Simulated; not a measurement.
## Structure search: one Mg3Ge3N2 candidate

The calculation used an electronic-structure code, DFT PBE, scalar-relativistic, plane waves, PAW. Cutoff 420 eV, Gaussian smearing, Γ-centred meshes. Cell and atoms relax first on a coarse mesh, the cell is then made exact in the group found at 0.06 to 0.08 Å, and last on a converged mesh; the steps can't lower the symmetry of their start. No spin polarisation.

The guess for Mg3Ge3N2 was proposed by analogy with related compounds (R-3m, No. 166). Its size is a guess.

```
CELL_PARAMETERS angstrom
1.70000 0.98150 12.30000
-1.70000 0.98150 12.30000
0.00000 -1.96299 12.30000
ATOMIC_POSITIONS crystal
Mg 0.72500 0.72500 0.72500
Mg 0.27500 0.27500 0.27500
Mg 0.00000 0.00000 0.00000
Ge 0.88800 0.88800 0.88800
Ge 0.11200 0.11200 0.11200
Ge 0.50000 0.50000 0.50000
N 0.36300 0.36300 0.36300
N 0.63700 0.63700 0.63700
```

Energies over the elements count from the elements' standard structures at the same level (N₂ as a molecule), with no fitted energy shifts.

Question: What does it relax into?

Answer: The symmetry stays R-3m (No. 166). The volume per atom grows by 1.9 %, from 15.4 to 15.7 Å³. The shortest distance goes from 2.23 Å (Mg–N) to 2.05 Å (Mg–N). The ratio c/a of the conventional cell changes by a factor of 1.19. Conventional cell: a = 3.233 Å, c = 41.585 Å. Mg on a site of symmetry 3m has 3 N at 2.05 Å, 3 Mg at 2.89 Å, 6 Mg at 3.23 Å and 3 Ge at 3.27 Å; Mg on a site of symmetry -3m is surrounded by 6 N at 2.31 Å; Ge on a site of symmetry 3m has 3 Ge at 2.77 Å, 6 Ge at 3.23 Å and 3 Mg at 3.27 Å; Ge on a site of symmetry -3m is surrounded by 6 Ge at 2.77 Å and 6 Ge at 3.23 Å; N is surrounded by 3 Mg at 2.05 Å and 3 Mg at 2.31 Å.

Space group R-3m:H (No. 166). a = 3.233 Å, b = 3.233 Å, c = 41.585 Å, α = 90.00°, β = 90.00°, γ = 120.00°
```csv
atom,site,symmetry,x,y,z
Mg,6c,3m,0.0000,0.0000,0.7196
Mg,3a,-3m,0.0000,0.0000,0.0000
Ge,6c,3m,0.0000,0.0000,0.8826
Ge,3b,-3m,0.6667,0.3333,0.8333
N,6c,3m,0.6667,0.3333,0.6992
```

Question: Give its energy and gap.

Answer: The energy over the elements is −0.20 eV/atom and the gap on the 12×12×12 mesh of the 8-atom cell is 0 eV (a metal).

A negative formation energy is needed for stability but isn't enough: competing phases decide.

The last run used Gaussian smearing of 0.10 eV. A structure relaxed within its symmetry needn't be a true minimum.

Cost: of two of the runs behind this (PBE cell relaxation; inputs of 8 atoms), the shorter took 2.3 min of wall time and the longer 10 min, on one thread of Intel Xeon at 2.5 GHz (Skylake/Cascade Lake). Launch command: `dft run input.yaml --threads 1 --pin off --max-ram 2560MiB --backend cpu --events-out ev --progress --plain --runs-dir out`. The hosts were shared with other jobs. The program was a development build.
